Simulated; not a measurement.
BeBr2 in the CdI2-type structure (r2SCAN+rVV10 geometry), in the program:

```cif
data_structure
_symmetry_space_group_name_H-M 'P-3m1'
_symmetry_Int_Tables_number 164
_cell_length_a 3.4853
_cell_length_b 3.4853
_cell_length_c 6.0997
_cell_angle_alpha 90.000
_cell_angle_beta 90.000
_cell_angle_gamma 120.000
_cell_volume 64.17
loop_
_atom_site_label
_atom_site_type_symbol
_atom_site_symmetry_multiplicity
_atom_site_Wyckoff_symbol
_atom_site_fract_x
_atom_site_fract_y
_atom_site_fract_z
_atom_site_occupancy
Be1 Be 1 a 0.00000 0.00000 0.00000 1
Br1 Br 2 d 0.33333 0.66667 0.22399 1
```

G0W0@PBE with 241 empty bands, a screening cutoff of 140 eV and a 6×6×2 mesh (PAW, contour deformation) gives 6.033 eV over the mesh points, from a PBE gap of 4.294 eV; it sums over 249 bands with 245 plane waves in the screening and a wave cutoff of 420 eV. G0W0 values are finite-basis, finite-mesh values. The cell comes from a prototype generator: it can be a known phase or a hypothetical one. Spin polarisation is off.

(1) Estimate the gap with potentials of the kind norm-conserving.

(2) Estimate the gap with starting point HSE06.

(3) Estimate the gap with empty bands 104, screening cutoff 80 eV.

(4) Estimate the gap with mesh 6×6×4, empty bands 104, screening cutoff 80 eV.

Results:

(1) 5.969 eV (-0.064 eV), from a Kohn-Sham gap of 4.304 eV.

(2) 6.497 eV (+0.464 eV), from a Kohn-Sham gap of 5.397 eV.

(3) 5.859 eV (-0.174 eV), from a Kohn-Sham gap of 4.294 eV.

(4) 5.808 eV (-0.225 eV), from a Kohn-Sham gap of 4.264 eV.

Spin-orbit coupling is left out.

Cost: 5 timed runs behind this (inputs of 3 atoms) took 20 s to 6.7 min of wall time each (median 97 s), on 2 threads (processor not recorded). Launch command: `dft run input.yaml --threads 2 --pin off --max-ram 3686MiB --backend cpu --events-out ev --progress --plain --runs-dir out`. The program was a development build.
